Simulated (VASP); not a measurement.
Input of a VASP 6.6.1 run:

Contents of INCAR:

```
PREC     = Accurate       # precision mode
ENCUT    = 520            # plane-wave cutoff, eV
EDIFF    = 1E-7           # SCF threshold, eV
ISMEAR   = 0              # smearing method
SIGMA    = 0.1            # smearing width, eV
LREAL    = F              # projectors in reciprocal space
LASPH    = T              # aspherical terms in the spheres
NELM     = 100            # most SCF steps
ALGO     = Normal         # electronic algorithm
ISIF     = 2              # what is computed and relaxed
LWAVE    = F              # write WAVECAR
LCHARG   = F              # write CHGCAR
GGA      = PE             # functional
NBANDS   = 32             # bands
```

KPOINTS

```
Automatic mesh
0
Gamma
  6 6 4
```

File POSCAR:

```
Cd3O2
1.0
    3.7785713117      0.0000000000      0.0000000000
   -1.8892856558      3.2723387460      0.0000000000
    0.0000000000      0.0000000000      7.7704453347
Cd O
3 2
Direct
    0.0000000000      0.0000000000      0.0000000000
    0.3333333333      0.6666666667      0.6624795442
    0.6666666667      0.3333333333      0.3375204558
    0.3333333333      0.6666666667      0.3480904934
    0.6666666667      0.3333333333      0.6519095066
```

Potentials or basis: VASP PAW PBE potentials, release 64 (Cd, O).

Launch:

```console
$ cat potpaw_PBE.64/Cd/POTCAR potpaw_PBE.64/O/POTCAR > POTCAR
$ mpirun -np 1 vasp_std > vasp.out
```

(1) What does it give for the largest force?

(2) Estimate the band gap on the k mesh.

(3) Predict the pressure.

Answers

(1) 0.061 eV/Å.

(2) none (metal or under the smearing width).

(3) 1.0 GPa.

Time and hardware: the PBE single point behind this (5 atoms in its input) needed 1.7 min of wall time on one MPI rank of AMD EPYC 7R43 (Zen 3). The host was shared, so the time is rough.
